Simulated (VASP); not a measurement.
Here is a VASP 6.6.1 calculation.

Contents of INCAR:

```
SYSTEM = TiSe
PREC = Accurate
ENCUT = 520
EDIFF = 1E-7
ISMEAR = 0
SIGMA = 0.05
LREAL = .FALSE.
LASPH = .TRUE.
NELM = 100
ALGO = Normal
ISIF = 2
LWAVE = .FALSE.
LCHARG = .TRUE.
ISPIN = 2
MAGMOM = 1 0
LORBIT = 11
LMAXMIX = 4
LDAU = .TRUE.
LDAUTYPE = 2
LDAUL = 2 -1
LDAUU = 3 0
LDAUJ = 0 0
LDAUPRINT = 1
GGA = PE
LELF = .TRUE.
LVHAR = .TRUE.
NBANDS = 20
```

The input KPOINTS:

```
regular mesh
0
G
  6 6 6
  0 0 0
```

The input POSCAR:

```
TiSe
1.0
    3.4034008100      0.0000000000      0.0000000000
    0.0000000000      3.4034008100      0.0000000000
    0.0000000000      0.0000000000      3.4034008100
Ti Se
1 1
Direct
    0.0000000000      0.0000000000      0.0000000000
    0.5000000000      0.5000000000      0.5000000000
```

Potentials or basis: VASP PAW PBE potentials, release 64 (Ti_sv, Se).

The run is started by

```bash
$ cat potpaw_PBE.64/Ti_sv/POTCAR potpaw_PBE.64/Se/POTCAR > POTCAR
$ mpirun -np 1 vasp_std > vasp.out
```

Estimate the pressure.

-11.3 GPa.

What does it give for the site moments?

Ti +0.09; Se +0.00 μB.

Eigenvalues of the final occupation matrices:
| site | spin | trace | eigenvalues |
| --- | --- | --- | --- |
| site 1 d | 1 | 0.94 | 0.08 0.08 0.08 0.35 0.35 |
| site 1 d | 2 | 0.86 | 0.08 0.08 0.08 0.31 0.31 |

The state reached can hang on the start; a lower one may exist.

The PBE+U single point behind this (2 atoms in its input) took 25 s on one MPI rank of Intel Xeon Platinum 8488C (Sapphire Rapids). The host was shared with other jobs, which can slow a run.
